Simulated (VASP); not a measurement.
Rh (an interface model):

```xyz
11
Lattice="2.7076 0.0000 0.0000 -1.3538 2.3449 0.0000 0.0000 0.0000 24.3302" Properties=species:S:1:pos:R:3 pbc="T T T"
Rh    1.3538    2.3449    0.0083
Rh    0.0000    1.5633    2.2150
Rh    1.3538    0.7816    4.4212
Rh    0.0000    0.0000    6.6352
Rh    0.0000    1.5633    8.8469
Rh    1.3538    0.7816   11.0592
Rh    2.7076    0.0000   13.2715
Rh    0.0000    1.5633   15.4832
Rh    1.3538    0.7816   17.6972
Rh    0.0000    0.0000   19.9034
Rh    0.0000    1.5633   22.1101
```

The cell was built by a generator and needn't be a form met in nature.

Base run:

* Program: VASP 6.6.1
* Functional: PBE
* Potentials or basis: VASP PAW PBE potentials, release 64 (Rh_pv)
* Cutoff: 520 eV
* k mesh: 29 × 29 × 5
* Occupations: methfessel-paxton, width 0.1 eV
* Spin: no spin polarisation

Its results: band gap on the k mesh none (metal or under the smearing width); pressure 0.1 GPa; largest force 0.011 eV/Å.

After a change of settings the same cell gave: band gap on the k mesh none (metal or under the smearing width); pressure -7.4 GPa; largest force 0.008 eV/Å. Which change was it?
A. k mesh from 29 × 29 × 5 to 20 × 20 × 4; occupations from methfessel-paxton, width 0.1 eV to gaussian, width 0.6 eV
B. k mesh from 29 × 29 × 5 to 6 × 6 × 1
C. k mesh from 29 × 29 × 5 to 20 × 20 × 4; dispersion from none to D3(BJ)
D. k mesh from 29 × 29 × 5 to 20 × 20 × 4

C.

Not every run made on this cell is shown here.

Wall times with 11 atoms in the input: PBE+D3(BJ) single point, 14 min; PBE single point (4 runs), 73 s to 42 min each. They ran on 4 MPI ranks of Intel Xeon Platinum 8488C (Sapphire Rapids). Launch command: `mpirun -np 4 vasp_std > vasp.out`. The times give a sense of scale, and aren't a controlled comparison. The hosts were shared, so the times are rough.
